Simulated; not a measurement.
A SiSnPbC cell: elements on a diamond lattice, relaxed.

```xyz
24
Lattice="-5.7879 -6.0535 0.0806 -0.0966 6.0910 4.8878 -6.1691 6.5052 -5.0894" Properties=species:S:1:pos:R:3 pbc="T T T"
C    -9.9120    7.8835   -0.2422
C    -6.3904    6.5849   -4.0320
C    -8.2510    1.0347   -0.2378
C    -4.9717    5.1584   -1.0072
C   -11.1019    5.4320   -1.7734
C    -6.1596    1.3071    2.9283
Si   -5.3166    0.4166    4.3713
Si   -9.1845   -0.0727   -1.3783
Si   -5.8452    3.1163    2.7580
Si   -5.3088   -0.0129    1.8287
Si   -8.3988    7.2171   -1.0096
Si   -9.3217    2.3140    0.5726
Sn   -6.1352    0.9978   -0.8194
Sn   -2.3300    0.5021    1.3366
Sn  -10.4918    1.6754   -2.9822
Sn   -6.9218   -1.8464    0.1452
Sn   -7.9382    4.5220    1.6812
Sn   -3.6154   -2.4778   -0.4017
Pb   -6.0998    4.3990   -2.9959
Pb   -4.2753    3.2935    0.2984
Pb   -0.7288    3.2823    3.0546
Pb   -9.1122    4.2616   -1.5770
Pb   -6.0167    6.7515    0.4415
Pb   -2.6754    6.7466    2.6836
```

Computed with DFT PBE, scalar-relativistic, plane waves, PAW.

Settings: cutoff 420 eV, Γ-centred mesh 4×5×4 on the computed 24-atom cell, Gaussian smearing of 0.10 eV; no spin polarisation.

Task: Describe its local order.

Result: Counting as bonded all pairs within 1.2 times the summed covalent radii:

```tsv
atom → neighbour	mean count	mean length (Å)	spread (Å)
C → Pb	1.17	2.38	0.04
C → Si	1.83	1.86	0.03
C → Sn	0.83	2.23	0.04
Pb → C	1.17	2.38	0.04
Pb → Pb	0.33	3.33	0.00
Pb → Si	0.83	2.90	0.05
Pb → Sn	1.17	3.22	0.06
Si → C	1.83	1.86	0.03
Si → Pb	0.83	2.90	0.05
Si → Si	0.33	2.58	0.00
Si → Sn	1.67	2.82	0.09
Sn → C	0.83	2.23	0.04
Sn → Pb	1.17	3.22	0.06
Sn → Si	1.67	2.82	0.09
Sn → Sn	0.33	3.10	0.00
```

Angles between all pairs of such bonds at an atom (mean ± spread): 110 ± 12° at C, 105 ± 20° at Pb, 105 ± 30° at Si, 100 ± 26° at Sn.

Task: Does it have a gap?

Result: It has no gap on the mesh. Levels at Γ next to the Fermi level (eV from it): -0.97, -0.66, -0.54, -0.43, -0.10, 0.00, 0.16, 0.59, 0.65, 0.81, 0.91, 1.04. It lies 0.60 eV/atom above the elements' standard states (static lattices, no corrections for gases).

The final mesh leaves forces up to 0.31 eV/Å and stresses up to 0.2 GPa: the relaxation ran on a coarser mesh, so the cell's shape, its bonds and its energy belong partly to that mesh.

The relaxation stopped before its thresholds.

Spin-orbit coupling is left out, which matters for the bands of heavy elements.

Cost: 2 runs of about 43 core-minutes in all (earlier runs that led there not counted), on Arm Neoverse V2 (shared hosts).